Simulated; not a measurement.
This guess for In2SbAs is about to be relaxed.

```cif
data_structure
_symmetry_space_group_name_H-M 'P-4m2'
_symmetry_Int_Tables_number 115
_cell_length_a 4.2027
_cell_length_b 4.2027
_cell_length_c 5.9436
_cell_angle_alpha 90.000
_cell_angle_beta 90.000
_cell_angle_gamma 90.000
_cell_volume 104.98
loop_
_atom_site_label
_atom_site_type_symbol
_atom_site_symmetry_multiplicity
_atom_site_Wyckoff_symbol
_atom_site_fract_x
_atom_site_fract_y
_atom_site_fract_z
_atom_site_occupancy
In1 In 2 g 0.50000 0.00000 0.75000 1
Sb1 Sb 1 a 0.00000 0.00000 0.00000 1
As1 As 1 c 0.50000 0.50000 0.50000 1
```

Level of theory: DFT PBE, scalar-relativistic, plane waves, PAW. Cutoff 420 eV, Gaussian smearing, Γ-centred meshes. Cell and atoms relax first on a coarse mesh and then on a finer one. In between, the cell is made exact in the group found at 0.06 Å. In metals the finer mesh still leaves noise of several meV/atom or more. The steps can't lower the symmetry of their start. No spin polarisation.

A guess keeps its type if space group and coordination stay and the shape of the cell changes little (axis ratios within about 15 %, angles within 6°); the volume may change.

Task: Will the relaxed cell still be of the starting type?

Result: It keeps its type. The symmetry stays P-4m2 (No. 115). The volume per atom grows by 25.6 %, from 26.2 to 33.0 Å³. The shortest distance goes from 2.57 Å (In–As and In–Sb) to 2.72 Å (In–As). The ratio c/a of the conventional cell changes by a factor of 1.00. Counting neighbours within 15 % of an atom's shortest distance, the start has As 4, In 4, Sb 4 and the end As 4, In 4, Sb 4.

The last run used a 10×10×8 mesh (in the run's order of axes) for its 4-atom cell and Gaussian smearing of 0.10 eV. Spin–orbit coupling, which can matter for Sb, is left out. A structure relaxed within its symmetry needn't be a true minimum.

Wall time of the runs with 4 atoms in the input, where recorded: PBE single point, 3.7 s; PBE cell relaxation (2 runs), 29 s to 2.1 min each. They ran on one thread of Intel Xeon 6975P-C (Granite Rapids). Launch command: `dft run input.yaml --threads 1 --pin off --max-ram 2560MiB --backend cpu --events-out ev --progress --plain --runs-dir out`. The times give a sense of scale, and aren't a controlled comparison. The hosts were shared with other jobs. The program was a development build.
